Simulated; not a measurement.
input.yaml

```yaml
crystal:
  lattice:
    - [-1.7683299397, 1.7683299397, 1.7683299397]
    - [1.7683299397, -1.7683299397, 1.7683299397]
    - [1.7683299397, 1.7683299397, -1.7683299397]
  atoms:
    - { symbol: Cd, position: [0.0, 0.0, 0.0] }
hamiltonian:
  xc: r2scan
  pseudopotentials:
    kind: paw_fr
    paw:
      Cd: "pseudopotentials/Cd.paw"
basis:
  ecutwfc: 500
  fft_grid_basis: typed
kpoints:
  mp_grid: { grid: [12, 12, 12], shift: [0, 0, 0] }
magnetization:
  noncollinear: true
  spin_orbit: true
scf:
  occupations: { method: fermi_dirac, width: 0.1 }
```

Output

```
Engine: dft, x86_64-unknown-linux-gnu
Pseudopotentials: kind: paw_fr
Pseudopotential: Cd, paw_fr, valence charge 20, recommended cutoff 500 eV (meta_gga) 
Functional definition: r2SCAN
  parameter k0 = 0.174
  parameter k1 = 0.065
  parameter a1 = 4.9479
  exchange = r2scan_x(k0 = k0, k1 = k1, a1 = a1)
  correlation = r2scan_c
non-collinear run that drives no moment, with spin-orbit: no starting moment large enough to seed its density (crystal.atoms[].spin), no starting occupations that ask for one, no magnetisation constraint and no magnetic field, so the semilocal B_xc is pinned to zero
Crystal: 1 atoms, lattice volume = 22.118 Å³
Basis set: ecut = 500 eV, 555 PW (Γ), exchange–correlation on 96×96×96 points (64 copies of the dense FFT grid, shifted against one another)
Bands: 28, of which v1, the nominal top of the filled ones, is band 20 counted from 1 (19 counted from 0)
Symmetry: 48 space group operations + 48 with time reversal
Magnetic group: BNS 229.141 (UNI 1643), of the structure as read, at distance tolerance 2.8e-5 Å
k-points: 72 of 1728
Projection manifold: j_resolved (fully-relativistic pseudo-atomic orbitals)
Non-local potential: Cd, projectors of the file, l = 0: 3, l = 1: 4, l = 2: 4, l = 3: 2
PAW form: soft (Blöchl's): semilocal exchange-correlation on the pseudo side does not see the compensation charge
PAW frozen core: Cd, regenerated for the run's functional (the file was generated under x = pbe(κ = 0.804, μ = 0.2195149727645171), c = pbe(β = 0.06672455060314922))
PAW one-centre angular grid: Cd, 590 points (default); XC on 224 Gauss nodes
Initial density: superposition of atomic densities (chi_scale 0.1, normalization cell)
Initial wavefunctions: pseudopotential atomic-orbital guess
Functional: x = r2scan, c = r2scan; τ floored in thin density (d = 2e-4 eV/Å³)
iter 1 solved again at ethr=6.53e-4 eV; its pass at ethr=3.10e-3 eV (dr2=1.31e-1 eV) is discarded
SCF iter   1: F=—  HF=-8260.008499 eV  |F-HF|=—  |Δ(HF+E_count)|=         —  Δρ=2.32e-2  dr2=1.31e-1  dr2_τ=2.34e-3  dr2_m=0.00e0 (ungated)  ethr=6.53e-4  |M|=0.00e0 ∫|m|=0.00e0 μB  |m|>n=0.0e0 m-floor=0.0e0 τ_xc=0.0e0  β_m=0.30  ⟨swp⟩=1.4  Hψ=6207  notcnv=0
spin=Noncollinear: Kerker preconditioning applied to the charge; magnetization (m_x, m_y, m_z) channels mix plain (no charge-response kernel on spin).
SCF iter   2: F=—  HF=-8259.998147 eV  |F-HF|=—  |Δ(HF+E_count)|=   1.04e-2  Δρ=1.58e-2  dr2=6.42e-2  dr2_τ=2.56e-4  dr2_m=0.00e0 (ungated)  ethr=6.53e-4  |M|=0.00e0 ∫|m|=0.00e0 μB  |m|>n=0.0e0 m-floor=0.0e0 τ_xc=0.0e0  β_m=0.61  ⟨swp⟩=2.0  Hψ=1290  notcnv=0
SCF iter   3: F=—  HF=-8260.010951 eV  |F-HF|=—  |Δ(HF+E_count)|=   1.28e-2  Δρ=5.66e-3  dr2=7.34e-3  dr2_τ=1.23e-4  dr2_m=0.00e0 (ungated)  ethr=3.21e-4  |M|=0.00e0 ∫|m|=0.00e0 μB  |m|>n=0.0e0 m-floor=0.0e0 τ_xc=0.0e0  β_m=0.80  ⟨swp⟩=2.0  Hψ=1746  notcnv=0  defer=120
SCF iter   4: F=—  HF=-8260.018408 eV  |F-HF|=—  |Δ(HF+E_count)|=   7.46e-3  Δρ=1.87e-3  dr2=4.70e-4  dr2_τ=3.27e-6  dr2_m=0.00e0 (ungated)  ethr=3.67e-5  |M|=0.00e0 ∫|m|=0.00e0 μB  |m|>n=0.0e0 m-floor=0.0e0 τ_xc=0.0e0  β_m=0.90  ⟨swp⟩=2.0  Hψ=1614  notcnv=0  defer=134
SCF iter   5: F=—  HF=-8260.018985 eV  |F-HF|=—  |Δ(HF+E_count)|=   5.78e-4  Δρ=3.69e-4  dr2=2.05e-5  dr2_τ=2.59e-7  dr2_m=0.00e0 (ungated)  ethr=2.35e-6  |M|=0.00e0 ∫|m|=0.00e0 μB  |m|>n=0.0e0 m-floor=0.0e0 τ_xc=0.0e0  β_m=0.95  ⟨swp⟩=2.0  Hψ=1387  notcnv=0  defer=134
SCF iter   6: F=—  HF=-8260.019058 eV  |F-HF|=—  |Δ(HF+E_count)|=   7.23e-5  Δρ=7.73e-5  dr2=8.43e-7  dr2_τ=3.83e-9  dr2_m=0.00e0 (ungated)  ethr=1.02e-7  |M|=0.00e0 ∫|m|=0.00e0 μB  |m|>n=0.0e0 m-floor=0.0e0 τ_xc=0.0e0  β_m=0.98  ⟨swp⟩=2.0  Hψ=1389  notcnv=0  defer=134
SCF iter   7: F=-8260.019061 eV  HF=-8260.019061 eV  |F-HF|=1.07e-7  |Δ(HF+E_count)|=   3.71e-6  Δρ=1.45e-5  dr2=1.89e-8  dr2_τ=7.88e-10  dr2_m=0.00e0 (ungated)  ethr=5.00e-10  |M|=0.00e0 ∫|m|=0.00e0 μB  |m|>n=0.0e0 m-floor=0.0e0 τ_xc=0.0e0  ⟨swp⟩=3.2  Hψ=2456  notcnv=0
SCF 1 converged in 7 iterations: F = -8260.019061 eV  dr2 = 1.89e-8
SCF converged after 7 iterations
Magnetization: |M| = 0.0000 μB,  M = (+0.0000, +0.0000, +0.0000) μB
Absolute magnetization: 0.0000 μB (∫|m|)
  site 0: m = (+0.0000, +0.0000, +0.0000) μB, |m| = 0.0000 μB  (R = 1.26 Å)
Free energy (F): -8260.019061 eV
Harris-Foulkes:  -8260.019061 eV  (|F-HF|=1.07e-7)
Internal energy: -8260.005347 eV  (E = F + TS)
E sigma→0 (E₀):  -8260.012204 eV
Entropy (-TS):   -0.013715 eV (-13.715 meV/atom)
Fermi energy:    14.290331 eV
--- Per-component energies (eV) ---
  E_band       = -426.755252
  E_kinetic    = 505.610823
  E_local      = -2960.722512  (includes V_loc(G=0)·N_el)
  E_nonlocal   = 31.032810
  E_hartree    = 1392.307302
  E_xc         = -168.816173
  E_vxc        = -246.990789  (∫ρ·V_xc dr)
  E_paw        = -4095.396697  (= ΣΔE_a)
  E_vpaw       = -557.936629  (= ΣTr[D̂ρ^β])
  E_aug_tail   = 0.000006  (compensation charges beyond the density's cutoff)
  E_vtau       = 17.635032  (kinetic-family band-sum trace: ∫τ·v_τ [+ j·A + Jᵃ·Aᵃ] dr)
  E_ewald      = -2963.455536
  E_core_change = -0.565369  (= ΣΔE_core)
  E_smearing   = -0.013715  (= −TS)
  E_closure    = -0.000000  (closes the sum)
  Σ components = -8260.019061   (vs F -8260.019061, Δ=0.00e0)
```

Launched by

```sh
dft run input.yaml --threads 1 --pin off --max-ram 3584MiB --backend cpu --events-out ev --progress --plain --runs-dir out
```

On 1 thread of Intel(R) Xeon(R) Platinum 8259CL CPU @ 2.50GHz (Skylake/Cascade Lake) (shared host) this took about 20 s of wall time and 19 s of CPU time.
